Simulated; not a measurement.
# TiTe (Pm-3m): equation of state

How stiff is TiTe in PBE, and what volume does it want? The cell is scaled to several volumes.

Everything below comes from runs of the program. Logs are shortened: lines on timing, memory, paths and dates and some standing lists are left out, and cuts for length are marked.

## 1. The crystal as given

The structure is cubic, space group Pm-3m (No. 221). Conventional cell: a = 3.631 Å, b = 3.631 Å, c = 3.631 Å, α = 90.00°, β = 90.00°, γ = 90.00°. Ti (site symmetry m-3m) has 8 Te at 3.14 Å as nearest neighbours. Te (site symmetry m-3m) has 8 Ti at 3.14 Å as nearest neighbours.

The cell comes from a database or a generator and needn't be the stable form of this composition.

## 2. Equation of state, PBE

Potentials or basis: all-electron LAPW, scalar-relativistic.

This step only gathers the single runs of the series.

Results:

```
Equilibrium volume : outside the volumes run
```

Energy against volume, from the lowest point:
```tsv
volume (Å³/atom)	energy (meV/atom)
22.501	0.00
22.980	26.09
23.459	55.26
23.938	87.11
24.416	121.28
24.895	157.47
25.374	195.37
```

Spin-orbit coupling is left out, which matters for the levels of Te.

Cost: the PBE equation of state behind this (2 atoms in its input) took 73 s (wall time) on one thread of Arm Neoverse N1. The host was shared, and the program was a development build.
